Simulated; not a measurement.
Computed with DFT PBE, scalar-relativistic, plane waves, PAW. Cutoff 420 eV, Γ-centred meshes of about 0.25 Å⁻¹ or finer for metals and 0.3 Å⁻¹ for insulators (2π included), Gaussian smearing. No spin polarisation.

These are static total energies at zero pressure.

Compare these two cells of Ta2PbO3, each relaxed at this level.

A.

```yaml
crystal:
  lattice:
    - [2.60564, -4.67332, 0.00000]
    - [2.60564, 4.67332, 0.00000]
    - [-1.82654, 0.00000, 7.24388]
  atoms:
    - { symbol: Ta, position: [0.00000, 0.00000, 0.50000] }
    - { symbol: Ta, position: [0.35644, 0.64357, 0.50000] }
    - { symbol: Ta, position: [0.64357, 0.35644, 0.50000] }
    - { symbol: Ta, position: [0.50000, 0.50000, 0.00000] }
    - { symbol: Pb, position: [0.83274, 0.16726, 0.00000] }
    - { symbol: Pb, position: [0.16726, 0.83274, 0.00000] }
    - { symbol: O, position: [0.28423, 0.93465, 0.35493] }
    - { symbol: O, position: [0.06535, 0.71577, 0.64507] }
    - { symbol: O, position: [0.71577, 0.06535, 0.64507] }
    - { symbol: O, position: [0.93465, 0.28423, 0.35493] }
    - { symbol: O, position: [0.59953, 0.59953, 0.29037] }
    - { symbol: O, position: [0.40047, 0.40047, 0.70963] }
```

B.

```yaml
crystal:
  lattice:
    - [3.45965, 0.00000, 0.00000]
    - [-1.72983, 2.99614, 0.00000]
    - [0.00000, 0.00000, 8.77022]
  atoms:
    - { symbol: Ta, position: [0.33333, 0.66667, 0.34863] }
    - { symbol: Ta, position: [0.33333, 0.66667, 0.65137] }
    - { symbol: Pb, position: [0.00000, 0.00000, 0.00000] }
    - { symbol: O, position: [0.66667, 0.33333, 0.31806] }
    - { symbol: O, position: [0.66667, 0.33333, 0.68194] }
    - { symbol: O, position: [0.00000, 0.00000, 0.50000] }
```

Question: Which would you expect to be lower, and how large is the difference?

Answer: A is lower, by 54 meV/atom. A has space group C2/m (No. 12), 14.7 Å³/atom and no gap on its mesh; B has space group P-6m2 (No. 187), 15.2 Å³/atom and no gap. Counting O atoms around Pb and Ta (those within 1.25 times the shortest such distance or 1.15 times the sum of covalent radii; a plus sign parts nearer from farther groups; the shortest distance is added where it is long for a bond; a slash parts the counts of unlike sites), A has Ta 2/6, Pb 2 from 2.6 Å and B has Ta 3+3, Pb 6 from 3.4 Å. In A, around Ta on a site of symmetry 2/m lie 4 O at 2.11 Å, 2 O at 2.28 Å and 4 Ta at 2.93 Å; around Pb lie 2 O at 2.57 Å, 3 Pb at 3.03–3.13 Å and 3 Ta at 3.04–3.11 Å; O on a site of symmetry 1 is surrounded by 3 Ta at 2.08–2.16 Å and 1 Pb at 2.57 Å; 3 more sites not described. In B, Ta has 3 O at 2.02 Å, 3 O at 2.40 Å, 1 Ta at 2.66 Å, 6 Ta at 3.46 Å, 3 O at 3.54 Å and 3 Pb at 3.65 Å; around Pb lie 6 O at 3.43 Å, 6 Pb at 3.46 Å and 6 Ta at 3.65 Å; O on a site of symmetry 3m is surrounded by 3 Ta at 2.02 Å, 3 O at 2.56 Å, 1 O at 3.19 Å and 3 Pb at 3.43 Å; 1 more site not described. Both come from trial cells of a structure search, whose lowest cell (Pm, 14.7 Å³/atom) lies 80 meV/atom below the lower of the two.

Spin–orbit coupling, which can matter for Pb and Ta, is left out. Trial moments fell under 0.15 μB along the way in C2/m and P-6m2; another start might hold them. With atoms moved at random, B (by 134 meV/atom) fell into a lower structure. A had no clear such test and can be a saddle point. Some structure types and database cells were kept out of the candidates from the start, so a known form may be missing.

Wall time of the runs with 6 to 12 atoms in the input, where recorded: PBE single point (3 runs), 4.4 to 24 s each; PBE cell relaxation (2 runs), 45 s to 5.6 min each. They ran on one thread of AMD EPYC 9R45 (Zen 5). Launch command: `dft run input.yaml --threads 1 --pin off --max-ram 2560MiB --backend cpu --events-out ev --progress --plain --runs-dir out`. This isn't a like-for-like benchmark. The hosts were shared, and the program was a development build.
